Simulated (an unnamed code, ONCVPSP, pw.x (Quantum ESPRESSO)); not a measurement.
**Te (sc): variants of one ONCV potential in the solid**

tellurium, optimised norm-conserving Vanderbilt (ONCV), made with ONCVPSP 4.0.1.1 (patched build) (PBE, scalar-relativistic). Core [Kr] 4d10, reference 5s2 5p3.75 (charge +0.25). Waves: 5s: rc 1.75 bohr, ncon 4, nbas 8, qcut 3 1/bohr, 2 projectors, debl 2.1 Ha; 5p: rc 2.00 bohr, ncon 3, nbas 6, qcut 4.3 1/bohr, 2 projectors, debl 2.5 Ha. Local part: polynomial inside 1.15 bohr (lpopt 3, dvloc0 1 Ha). Core correction: Teter function, parameters optimised by the program.

Crystal test: sc Te in pw.x 7.5, no spin, 10³ k-points, Fermi–Dirac smearing 0.01 Ry, cutoffs set for each file from its atomic test. The reference is all-electron LAPW (unnamed code) with the same functional, mesh and smearing; V0 and B0 come from Birch–Murnaghan fits to the pressures at five volumes. Errors are pseudo minus all-electron; Δ is the rms difference of the E(V) curves that follow from these fits, minima aligned, over ±6 % about the mean V0. Mesh and smearing are coarse, so the numbers serve the comparison and aren't converged zero-temperature values; the lattice is a test structure that the element need not adopt.

All-electron: a0 = 3.203 Å (V0 = 32.86 Å³/atom), B0 = 49.4 GPa.

Base: This is a poor potential for the solid. The pseudo pressure rises with volume over the whole range, a mechanical instability. Note: ghosts flagged at negative energy: s at -13.7 eV; GHOST(+) flagged for p at 81.8 eV. A true bound ghost makes a file unfit for plane-wave use. Atomic configuration tests: 1 of 4 tests not solved or not reliable.

1 further variants are left out: they gave no file fit for a test, a broken result, the same result as the base, or pressures whose basis-set error rivals the error shown.

A dash in a converged row means that the minimum lies outside the volumes sampled.

```csv
change,cutoffs (Ry),pw.x,mean pressure error (GPa)
base,125/500,converged; bound ghost,-35.11
"local potential polynomial inside 1.08 bohr (lpopt 3, dvloc0 1 Ha)",125/500,failed: no self-consistency to 1e-9 Ry within 70 iterations,–
"local potential polynomial inside 1.18 bohr (lpopt 3, dvloc0 1 Ha)",125/500,converged; bound ghost,-37.09
"local potential polynomial inside 1.48 bohr (lpopt 3, dvloc0 1 Ha)",125/500,converged,-33.05
"local potential polynomial inside 1.60 bohr (lpopt 3, dvloc0 1 Ha)",125/500,converged,-22.95
```

Time and hardware: 4 of the runs behind this (ONCVPSP) took 6.7 to 6.8 s of wall time each, on one thread of Arm Neoverse N1. Launch command: `oncvpsp.x < Te.dat > Te.out`. The machines were shared, so the times are rough.
